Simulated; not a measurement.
**GaAs: settings compared**

Run with:

```bash
dft run input.yaml --threads 1 --pin off --max-ram 2560MiB --backend cpu --events-out ev --progress --plain --runs-dir out
```

input.yaml:

```yaml
crystal:
  lattice:
    - [0.0, 2.83292, 2.83292]
    - [2.83292, 0.0, 2.83292]
    - [2.83292, 2.83292, 0.0]
  atoms:
    - { symbol: Ga, position: [0.0, 0.0, 0.0] }
    - { symbol: As, position: [0.25, 0.25, 0.25] }
  symmetry: { tolerance: 0.0003 }
kpoints:
  mp_grid: { grid: [6, 6, 6], shift: [0, 0, 0] }
magnetization:
  spin_polarized: false
scf:
  occupations: { method: fermi_dirac }
hamiltonian:
  pseudopotentials: { kind: paw }
  xc: r2scan
basis:
  ecutwfc: 500
output:
  forces: true
  stress: true
  eigenvalues: true
```

Origin of the cell: a known structure type with other elements, at an estimated volume, so it need not be a known compound.

The smearing width isn't typed, so it takes its default of 0.1 eV.

Output of this run (shortened):

```
SCF iter   1: F=—  HF=-8655.727860 eV  Δρ=8.15e-3  dr2=1.11e-2  dr2_τ=4.42e-3
SCF iter   2: F=—  HF=-8655.737627 eV  Δρ=1.74e-3  dr2=1.44e-3  dr2_τ=3.62e-5
SCF iter   3: F=—  HF=-8655.737293 eV  Δρ=1.59e-3  dr2=4.12e-4  dr2_τ=3.81e-6
SCF iter   4: F=—  HF=-8655.737493 eV  Δρ=3.19e-4  dr2=3.08e-5  dr2_τ=5.45e-7
SCF iter   5: F=—  HF=-8655.737481 eV  Δρ=5.04e-5  dr2=1.27e-6  dr2_τ=1.15e-8
SCF iter   6: F=—  HF=-8655.737481 eV  Δρ=1.77e-5  dr2=1.97e-7  dr2_τ=2.97e-9
SCF iter   7: F=-8655.737481 eV  HF=-8655.737481 eV  Δρ=4.58e-6  dr2=1.40e-8  dr2_τ=4.95e-11
SCF 1 converged in 7 iterations: F = -8655.737481 eV  dr2 = 1.40e-8
SCF converged after 7 iterations
Free energy (F): -8655.737481 eV
Harris-Foulkes:  -8655.737481 eV  (|F-HF|=7.28e-9)
Internal energy: -8655.737301 eV  (E = F + TS)
E sigma→0 (E₀):  -8655.737391 eV
Entropy (-TS):   -0.000180 eV (-0.090 meV/atom)
Fermi energy:    8.394341 eV
--- Per-component energies (eV) ---
  E_band       = -333.023148
  E_kinetic    = 218.486793
  E_local      = -3928.829429  (includes V_loc(G=0)·N_el)
  E_nonlocal   = -242.814612
  E_hartree    = 1981.149227
  E_xc         = -136.530184
  E_vxc        = -143.799706  (∫ρ·V_xc dr)
  E_paw        = -3852.143259  (= ΣΔE_a)
  E_vpaw       = -205.868982  (= ΣTr[D̂ρ^β])
  E_aug_tail   = -0.000044  (compensation charges beyond the density's cutoff)
  E_vtau       = 7.504699  (kinetic-family band-sum trace: ∫τ·v_τ [+ j·A + Jᵃ·Aᵃ] dr)
  E_ewald      = -2692.945315
  E_core_change = -2.110478  (= ΣΔE_core)
  E_smearing   = -0.000180  (= −TS)
  Σ components = -8655.737481   (vs F -8655.737481, Δ=0.00e0)
--- Forces (eV/Å), atoms counted from 1 ---
  atom   1  Ga     0.000000    -0.000000     0.000000
  atom   2  As    -0.000000     0.000000    -0.000000
  max |Σ_I F_I| component: 1.71e-16 eV/Å
--- Stress (GPa, compression-positive) ---
        0.023681       0.000000      -0.000000
       -0.000000       0.023681       0.000000
       -0.000000       0.000000       0.023681
  P = ⅓ Tr σ = 0.0237 GPa (0.237 kbar)
```

The same input was run again with these changes:

1. `hamiltonian.pseudopotentials` { kind: paw } → { kind: paw, source: jth }
2. `magnetization` { spin_polarized: false } → { spin_polarized: true } (starts: random); `scf.occupations.method` fermi_dirac → gaussian; `scf.occupations.width` default → 0.001; typed moments: Ga1 0.5, As2 -1
3. `scf.convergence.dr2_threshold` default → 0.0001; `scf.mixing.algorithm` default → anderson; `scf.mixing.beta` default → 0.5
4. `kpoints.mp_grid.grid` [6, 6, 6] → [4, 4, 4]

```json
{"run": "base", "end": "converged", "SCF iterations": "7", "P (GPa)": "0.02", "max force component (eV/Å)": "0.000", "moment (μB)": "–", "ΔE(σ→0) (meV/atom)": "0"}
{"run": "1", "end": "converged", "SCF iterations": "7", "P (GPa)": "0.00", "max force component (eV/Å)": "0.000", "moment (μB)": "–", "ΔE(σ→0) (meV/atom)": "–"}
{"run": "2", "end": "converged", "SCF iterations": "16", "P (GPa)": "0.02", "max force component (eV/Å)": "0.000", "moment (μB)": "0.00", "ΔE(σ→0) (meV/atom)": "-0.03"}
{"run": "3", "end": "converged", "SCF iterations": "4", "P (GPa)": "0.03", "max force component (eV/Å)": "0.000", "moment (μB)": "–", "ΔE(σ→0) (meV/atom)": "0.00"}
{"run": "4", "end": "converged", "SCF iterations": "7", "P (GPa)": "0.30", "max force component (eV/Å)": "0.000", "moment (μB)": "–", "ΔE(σ→0) (meV/atom)": "70.36"}
```

Energies are compared only where functional, datasets, charge and starting cell are the same.

Not properties of the system: run 4 (too coarse or loose: `kpoints.mp_grid.grid` = [4, 4, 4]).

Run 1: the cutoff lies below the datasets' advice.
Run 2: a starting moment was lost.
Run 3: the SCF threshold is loose for forces.

The base run took 3.6 s on 1 thread of Arm Neoverse V1, on a shared host, peak memory 0.41 GiB, from the program's own first density.
